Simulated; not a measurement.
The calculation used DFT PBE, scalar-relativistic, plane waves, PAW. All cells share a 420 eV cutoff and Γ-centred k meshes spaced about 0.3 Å⁻¹ or finer (0.25 for metals, 2π included). No spin polarisation.

All energies are static (0 K, no zero-point motion).

Two relaxed structures of B5C2:

1. Space group C2/m (No. 12), monoclinic, a = 8.198 Å, b = 5.520 Å, c = 4.755 Å, β = 116.1°. Around B on a site of symmetry 1 lie 2 C at 1.60–1.69 Å and 4 B at 1.74–1.84 Å; B on a second site of symmetry 1 has 5 B at 1.64–1.78 Å and 1 C at 1.81 Å; B on a site of symmetry m has 1 C at 1.62 Å, 2 B at 1.70 Å, 1 C at 1.76 Å and 2 B at 1.84 Å; C on its first site is surrounded by 3 B at 1.60–1.62 Å and 1 C at 1.78 Å; C on its second site has 1 C at 1.53 Å and 5 B at 1.69–1.81 Å.

2. Space group C2/m (No. 12), monoclinic, a = 8.275 Å, b = 5.514 Å, c = 4.985 Å, β = 119.4°. B on a site of symmetry 1 is surrounded by 1 C at 1.59 Å, 4 B at 1.73–1.82 Å and 1 C at 1.77 Å; around B on a second site of symmetry 1 lie 5 B at 1.65–1.80 Å and 1 C at 1.69 Å; B on a site of symmetry m has 5 B at 1.65–1.77 Å and 1 C at 1.75 Å; C on its first site has 1 C at 1.53 Å and 2 B at 1.59 Å; C on its second site has 1 C at 1.53 Å and 5 B at 1.69–1.77 Å.

Task: Which arrangement of the elements on these sites is preferred, and by what margin?

Result: Cell 1 is lower, by 21 meV/atom. The two share one framework of sites and differ in which element sits where. Cell 1 has space group C2/m (No. 12), 6.9 Å³/atom and a gap of 2.53 eV on its mesh; cell 2 has space group C2/m (No. 12), 7.1 Å³/atom and a gap of 0.95 eV. Counting B atoms around C (those within 1.25 times the shortest such distance or 1.15 times the sum of covalent radii; a slash parts the counts of unlike sites), cell 1 has C 3/5 and cell 2 has C 2/5. Cell 1 holds B–B nets (shortest 1.64 Å) and C–C pairs (shortest 1.53 Å); cell 2 holds B–B bonds in all directions (shortest 1.65 Å) and C–C pairs (shortest 1.53 Å). Even the lower one lies +0.03 eV/atom against the reference forms of the elements (uncorrected), so neither is stable at this level. Both come from invented guesses.

Kohn–Sham gaps at this level usually fall short of measured ones.

Wall time of the runs, where recorded: PBE cell relaxation (6 runs, 7 to 14 atoms), 22 s to 4.1 min each on one thread; PBE phonon run, 12 min on 3 threads. They ran on Intel Xeon 6975P-C (Granite Rapids). Launch command of the longest: `dft run input.yaml --threads 3 --pin off --max-ram 7680MiB --backend cpu --events-out ev --progress --plain --runs-dir out`. Each time covers all that its run computed. The hosts were shared, so the times are rough. The program was a development build.
